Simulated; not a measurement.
# Thickness series of a CoSi2/ZnS/NiSi2 junction, part 2 of 3

Wanted: T(E), the conductance and its decay constant for CoSi2/ZnS/NiSi2. The lower electrode is CoSi2 fluorite(111) turned by 180 degrees (type B), the upper one NiSi2 fluorite(111) turned by 180 degrees (type B); the barrier is ZnS wurtzite(0001) (whole bilayers). In the first transport cell, after relaxation, the nearest pair of electrode and barrier is Si–S at 2.33 Å, along the normal, at the lower face and Si–Zn at 2.47 Å, along the normal, at the upper one. All share a net of side 3.82 Å, which strains the lower electrode by +0.8 %, the upper one by -0.5 % and the barrier by -0.8 %, against typed lattice constants near PBE's. The first steps treat the bulk electrodes alone.

PBE DFT, plane waves, PAW files (the session's first sound run).

So far. Step 4 (Relaxation): The largest force component on a free atom ends at 0.017 eV/Å. The work functions of the outer faces are 5.41 and 4.91 eV.

## (5) The open system: T(E)

This step: PBE DFT, plane waves, PAW files; ballistic transmission by layer matching between semi-infinite leads.

System of this step: CoSi2/ZnS/NiSi2. The cell holds 55 atoms: 9 Co, 34 Si, 2 S, 2 Zn and 8 Ni. Cell: a = 3.820 Å, b = 3.820 Å, c = 73.546 Å, α = 90.0°, β = 90.0°, γ = 120.0°. Regions: left electrode, 26 atoms (9 Co and 17 Si); barrier, 4 atoms (2 S and 2 Zn); right electrode, 25 atoms (17 Si and 8 Ni). Vacuum lies along c.

The relaxed core is set between ideal electrode layers (this cell holds 4 atomic planes between the electrodes; where that differs from the relaxed slab, whole periods were copied in or cut out without a new relaxation), which the solver continues as semi-infinite leads. A wide energy window on a coarse mesh (12×12) shows where the Fermi level lies against the barrier's bands; the projected density of states shows how far the metals' states reach in.

Contents of input.yaml:

```yaml
crystal:
  lattice:
    - [3.82, 0.0, 0.0]
    - [-1.91, 3.3082170425, 0.0]
    - [0.0, 0.0, 73.5460003149]
  atoms:
    - { symbol: Co, position: [0.33333333, 0.66666667, 0.0951785273] }
    - { symbol: Si, position: [0.0, 0.0, 0.1054534684] }
    - { symbol: Si, position: [0.33333333, 0.66666667, 0.12671695] }
    - { symbol: Co, position: [0.0, 0.0, 0.1369918911] }
    - { symbol: Si, position: [0.66666667, 0.33333333, 0.1472668322] }
    - { symbol: Si, position: [0.0, 0.0, 0.1685303137] }
    - { symbol: Co, position: [0.66666667, 0.33333333, 0.1788052548] }
    - { symbol: Si, position: [0.33333333, 0.66666667, 0.189080196] }
[... 43 atom lines left out ...]
    - { symbol: Si, position: [0.0, 0.0, 0.8616567856] }
    - { symbol: Ni, position: [0.66666667, 0.33333333, 0.8726720935] }
    - { symbol: Si, position: [0.33333333, 0.66666667, 0.8836874014] }
    - { symbol: Si, position: [0.66666667, 0.33333333, 0.9048214727] }
kpoints:
  mp_grid: { grid: [8, 8, 1] }
scf:
  occupations: { method: fermi_dirac, width: 0.1 }
  max_iter: 150
hamiltonian:
  xc: pbe
output:
  transmission:
    kmesh: [12, 12]
    e_range: [-3, 3]
    de: 0.1
    leads: [[11, 14], [41, 44]]
  dos: { projected: true, e_range: [-6, 5], de: 0.05 }
  write_potential: true
  write_density: true
  volumetric_format: npy
  elf: true
```

Started as:

```sh
> dft run input.yaml --threads 8 --pin off --max-ram 24576MiB --backend cpu --events-out ev --progress --plain --runs-dir out
```

Run time: 4.2 min. Hardware: 8 threads of Arm Neoverse V1, shared host; peak memory 9.9 GiB; 30 min of CPU time.

This step gave:

```yaml
free_energy: -122932.0940 eV
fermi_energy: 8.961 eV
level_to_which_the_leads_are_filled: 0 eV from the Fermi level
transmission_at_the_fermi_level_a_spin_zone_mean: 0.06317
channels_of_the_lower_lead: 1.271
channels_of_the_upper_lead: 1.076
potential_step_in_the_lower_lead: 5.5 meV
potential_step_in_the_upper_lead: 7.7 meV
```

One spin. The transmission, zone mean by energy, zero at the Fermi level:

```
energy (eV)  transmission, zone mean
      -3.00                    0.405
      -2.70                    0.174
      -2.50                    0.186
      -2.40                    0.106
      -2.30                    0.138
      -2.10                   0.0865
      -2.00                    0.202
      -1.90                    0.185
      -1.60                   0.0861
      -1.50                    0.178
      -1.30                   0.0368
      -1.00                   0.0704
      -0.70                   0.0348
      -0.40                   0.0202
      -0.10                   0.0487
       0.00                   0.0632
       0.10                   0.0802
       0.40                   0.0314
       0.70                   0.0307
       1.00                   0.0232
       1.30                   0.0241
       1.60                   0.0328
       1.90                   0.0359
       2.10                    0.276
       2.40                    0.376
       2.70                    0.370
       3.00                    0.166
```

One spin. The open channels, zone mean by energy, zero at the Fermi level:

```
energy (eV)  lower lead  upper lead
      -3.00        1.52        1.15
      -2.80        1.40        1.63
      -2.70        1.27        1.42
      -2.50        1.15        1.67
      -2.40        1.23        1.67
      -2.20        1.48        1.80
      -2.00        1.45        1.80
      -1.90        1.66        1.76
      -1.70        1.88        1.76
      -1.50        1.57        1.57
      -1.40        1.07        1.49
      -1.20        1.67        1.27
      -1.10        1.67        1.15
      -0.90        1.63        1.02
      -0.70        1.80       0.938
      -0.60        1.92       0.812
      -0.40        1.83       0.639
      -0.20        1.52       0.868
      -0.10        1.35       0.993
       0.00        1.27        1.08
       0.10        1.23        1.12
       0.20        1.15        1.28
       0.40        1.02        1.41
       0.60       0.896        1.53
       0.70       0.861        1.76
       0.90       0.681        1.92
       1.10       0.597        2.05
       1.20       0.597        1.76
       1.40       0.431        1.47
       1.50       0.556        1.36
       1.70       0.924       0.938
       1.90        1.13       0.903
       2.00        1.26        1.54
       2.20        1.63        2.75
       2.40        1.97        2.92
       2.50        1.79        2.76
       2.70         1.5        3.21
       2.80        1.15        3.17
       3.00       0.708        2.67
```

Transmission over k1 and k2. At 0.0000 eV from the Fermi level.

Values, 12 rows by 12 columns:
```
0.000 0.105 0.258 0.000 0.000 0.258 0.105 0.000 0.000 0.000 0.000 0.000
0.003 0.258 0.043 0.014 0.223 0.014 0.043 0.258 0.003 0.000 0.000 0.000
0.000 0.000 0.014 0.004 0.008 0.008 0.004 0.014 0.000 0.000 0.000 0.000
0.003 0.000 0.223 0.008 0.102 0.288 0.102 0.008 0.223 0.000 0.003 0.000
0.000 0.258 0.014 0.008 0.288 0.184 0.184 0.288 0.008 0.014 0.258 0.000
0.000 0.105 0.043 0.004 0.102 0.184 0.000 0.184 0.102 0.004 0.043 0.105
0.000 0.000 0.258 0.014 0.008 0.288 0.184 0.184 0.288 0.008 0.014 0.258
0.003 0.000 0.003 0.000 0.223 0.008 0.102 0.288 0.102 0.008 0.223 0.000
0.000 0.000 0.000 0.000 0.000 0.014 0.004 0.008 0.008 0.004 0.014 0.000
0.003 0.000 0.000 0.000 0.003 0.258 0.043 0.014 0.223 0.014 0.043 0.258
0.000 0.000 0.000 0.000 0.000 0.000 0.105 0.258 0.000 0.000 0.258 0.105
0.000 0.000 0.003 0.000 0.003 0.000 0.000 0.000 0.003 0.000 0.003 0.000
```
Columns: k1 (b1) from -0.5 to 0.417; rows upwards: k2 (b2) from -0.5 to 0.417.

Open channels of the lower lead over k1 and k2. At 0.0000 eV from the Fermi level.

Ten even steps from '0' (0.00) to '9' (3.00):
```
033333300000
336636633000
336666663300
333699963330
036699996630
036699999663
003669999663
303336999633
300336666663
300033663663
000000333333
003330003330
```
Columns: k1 (b1) from -0.5 to 0.417; rows upwards: k2 (b2) from -0.5 to 0.417.

Open channels of the upper lead over k1 and k2. At 0.0000 eV from the Fermi level.

Values, 12 rows by 12 columns:
```
1.00 1.00 1.00 0.00 0.00 1.00 1.00 1.00 1.00 0.00 0.00 1.00
1.00 1.00 1.00 2.00 1.00 2.00 1.00 1.00 1.00 0.00 0.00 0.00
0.00 0.00 2.00 3.00 1.00 1.00 3.00 2.00 0.00 0.00 0.00 0.00
1.00 0.00 1.00 1.00 3.00 1.00 3.00 1.00 1.00 0.00 1.00 1.00
1.00 1.00 2.00 1.00 1.00 2.00 2.00 1.00 1.00 2.00 1.00 1.00
1.00 1.00 1.00 3.00 3.00 2.00 2.00 2.00 3.00 3.00 1.00 1.00
1.00 1.00 1.00 2.00 1.00 1.00 2.00 2.00 1.00 1.00 2.00 1.00
1.00 1.00 1.00 0.00 1.00 1.00 3.00 1.00 3.00 1.00 1.00 0.00
0.00 0.00 0.00 0.00 0.00 2.00 3.00 1.00 1.00 3.00 2.00 0.00
1.00 0.00 0.00 0.00 1.00 1.00 1.00 2.00 1.00 2.00 1.00 1.00
1.00 1.00 0.00 0.00 1.00 1.00 1.00 1.00 0.00 0.00 1.00 1.00
1.00 1.00 1.00 0.00 1.00 1.00 1.00 1.00 1.00 0.00 1.00 1.00
```
Columns: k1 (b1) from -0.5 to 0.417; rows upwards: k2 (b2) from -0.5 to 0.417.

Projected DOS an atom over height of the atomic layer and energy from the Fermi level. Layers: Co Si Si Co Si Si Co Si Si Co Si Si Co Si Si Co Si Si Co Si Si Co Si Si Co Si S Zn S Zn Si Ni Si Si Ni Si Si Ni Si Si Ni Si Si Ni Si Si Ni Si Si Ni Si Si Ni Si Si; projections on atoms miss part of the total, and the computed bands can run out at the top of the range; a column is the mean of 4 neighbouring layers, the last of those left over.

Ten even steps from '0' (0.07 states/eV) to '9' (2.83 states/eV), each cell a mean:
```
00000000000000
01100100100001
01112210111111
10000000110111
11000110111111
21111110111111
11010000000011
00000000110111
00000000111110
10000000000001
31111110000000
62232120000000
72252241000012
54484432111112
22232114112112
21121116224223
21121124559556
23333321224223
11111111222222
01111111334332
00000001122211
00000010111110
```
Columns: height of the atomic layer (Å) from 8.54 to 65.2 (not evenly spaced); rows upwards: energy from the Fermi level (eV) from -6 to 5.

Electrostatic potential energy in the ca plane at fractional y = 0.333, with atoms of Si and Co and Zn and S and Ni within 0.2 Å of it. With pseudopotentials it is smooth inside the atoms' cores, unlike the true potential.

Ten even steps from '0' (-47 eV) to '9' (13 eV), each cell a mean:
```
99998889999888999999999887889988889988788999
99985446897435899999999742478863258874247899
99963124784333699999998510048720017851004899
99963124784343699999998500048720017850004899
99985346886335899999999732368852158873136899
99998778999878999999999887789987789988778999
99999999999999999999999999999999999999999999
99999999999999999999888899999889988899998888
99999999999999999999888899998888988899998888
99999999999999999999999999999999999999999889
```
Columns run along c (16.0 Å, from fractional 0.46 to 0.67 of the cell; values clipped at the 3rd and 97th percentile), rows up along a (3.8 Å). Atoms in or near the plane, at fractional coordinates: Zn at (0.48, 0.67), S at (0.52, 0.67), Si at (0.58, 0.67), Ni at (0.61, 0.67), Si at (0.65, 0.67).

ELF in the ca plane at fractional y = 0.333, with atoms of Si and Co and Zn and S and Ni within 0.2 Å of it. It is the smooth field of the valence electrons, not physical close to the nuclei.

Ten even steps from '0' (0.00) to '9' (0.84), each cell a mean:
```
11332221258998631112445777665533234566787543
00111112379999951000135775576323323675577531
00110001389327972000014533377335632684335420
00110001399316972000014433377336632684434420
00111011389889961000125764476323323675467531
01332221258999731012345787665432234566787543
13676421124664321235665555545555565545555565
25788631001121112356775433334567765433333567
25788631000111112357775433334567765433333577
13676421113554221245665555444566665444554566
```
Columns run along c (16.0 Å, from fractional 0.46 to 0.67 of the cell), rows up along a (3.8 Å). Atoms in or near the plane, at fractional coordinates: Zn at (0.48, 0.67), S at (0.52, 0.67), Si at (0.58, 0.67), Ni at (0.61, 0.67), Si at (0.65, 0.67).

Valence density in the ca plane at fractional y = 0.333, with atoms of Si and Co and Zn and S and Ni within 0.2 Å of it. It is the smooth field of the valence electrons, not physical close to the nuclei.

Values in e/Å³, 6 rows by 16 columns, each cell a mean:
```
 0  0  0  1  0  0  1  0  0  0  0  0  0  1  0  0
 3  0  0 12  2  1  1  0  0  0  0  0  3 18  0  0
 2  0  0  7  1  1  1  0  0  0  0  0  2 11  0  0
 0  0  0  0  0  0  0  0  0  0  0  0  0  0  0  0
 0  0  0  0  0  0  0  0  0  0  0  0  0  0  0  0
 0  0  0  0  0  0  0  0  0  0  0  0  0  0  0  0
```
Columns run along c (16.0 Å, from fractional 0.44 to 0.65 of the cell), rows up along a (3.8 Å). Atoms in or near the plane, at fractional coordinates: Zn at (0.48, 0.67), S at (0.52, 0.67), Si at (0.58, 0.67), Ni at (0.61, 0.67), Si at (0.65, 0.67).

At the Fermi level the transmission is 0.063, as a zone mean for one spin on this coarse mesh. At the Fermi level the layers of this cell's barrier hold from 0.032 to 0.16 states an eV and atom. In the worse lead the potential repeats within 7.7 meV, which the program lets pass.

## (6) Conductance on a fine mesh, 55 atoms

The conductance needs T(E) within ten thermal energies of the Fermi level, on steps under 1.5 kT, and a finer mesh (24×24), since the current can rest on few wavevectors.

Changes to input.yaml since step 5:

```diff
@@ -70,10 +70,5 @@
   transmission:
-    kmesh: [12, 12]
-    e_range: [-3, 3]
-    de: 0.1
+    kmesh: [24, 24]
+    e_range: [-0.26, 0.27]
+    de: 0.0375
     leads: [[11, 14], [41, 44]]
-  dos: { projected: true, e_range: [-6, 5], de: 0.05 }
-  write_potential: true
-  write_density: true
-  volumetric_format: npy
-  elf: true
```

Wall time 4.2 min (8 threads); peak memory 9.4 GiB; 28 min of CPU time.

Numbers from this step:

```
transmission at the Fermi level (a spin, zone mean) : 0.06056
channels of the lower lead                          : 1.328
channels of the upper lead                          : 1.019
ballistic conductance of the lower lead             : 8.08e14 S/m²
ballistic conductance of the upper lead             : 6.43e14 S/m²
junction conductance                                : 3.93e13 S/m²
error estimates by source, in the log's order       : 4.8, 0, 25.6, 15.5, 1.9 %
resistance-area product beyond the leads            : 0.02407 Ω um²
```

One spin. The transmission, zone mean by energy, zero at the Fermi level:

```
energy (eV)  transmission, zone mean
     -0.260                   0.0425
     -0.223                   0.0483
     -0.185                   0.0541
     -0.147                   0.0550
     -0.110                   0.0615
     -0.072                   0.0733
     -0.035                   0.0690
      0.003                   0.0606
      0.040                   0.0610
      0.077                   0.0626
      0.115                   0.0547
      0.152                   0.0629
      0.190                   0.0650
      0.228                   0.0590
      0.265                   0.0566
```

One spin. Open channels, zone mean against energy, zero at the Fermi level:

```
energy (eV)  lower lead  upper lead
     -0.260        1.59       0.811
     -0.223        1.53       0.852
     -0.185        1.48       0.905
     -0.147        1.44       0.936
     -0.110        1.44        1.01
     -0.072        1.38        1.03
     -0.035        1.35        1.04
      0.003        1.33        1.02
      0.040        1.29        1.06
      0.077        1.21        1.09
      0.115        1.20        1.13
      0.152        1.20        1.18
      0.190        1.20        1.25
      0.228        1.13        1.24
      0.265        1.15        1.30
```

Transmission over k1 and k2. At 0.0025 eV from the Fermi level.

Ten even steps from '0' (0.000) to '9' (0.757):
```
000120000210000000000000
001730000037100000000000
017910000001971000000000
023100002000013200000000
000000000000000000000000
000000000000000000000000
000000001001000000000000
000020011131110020000000
020000001122110000002000
013000003222223000003100
007100011220022110001700
001900001120002110000910
000710001122002211000170
000130000032222230000031
000020000001122110000002
000000002001113111002000
000000000000010010000000
000000000000000000000000
000000000000000000000000
000000000231000020000132
000000000017910000001971
000000000000173000003710
000000000000001200002100
000000000000000000000000
```
Columns: k1 (b1) from -0.5 to 0.458; rows upwards: k2 (b2) from -0.5 to 0.458.

G = 3.9e13 S/m² (1/G = 0.0255 Ω µm²). The largest error estimate is 26 %, from the mesh across the current. In the worse lead the potential repeats within 7.7 meV, which the program lets pass, though it still puts 16 % of error on the junction's conductance through them. By hand, Landauer's formula with T at one energy: G = (e²/h) ΣT / A = 3.874e-5 S × 0.121 / 12.64 Å² = 3.7e13 S/m², with T summed over both spins. The printed value averages T over the Fermi window and is 1.1 times this.

(Continued in part 3 of 3.)

[Logs are printed without paths, hosts, clocks, repeated set-up lines and the standing remarks that a program may print on its own settings, such as how far it seeks lower states.]

[Hosts, paths, dates, database ids (printed as entryN), source tags and the programs' standing remarks are cut or masked in the printed files.]
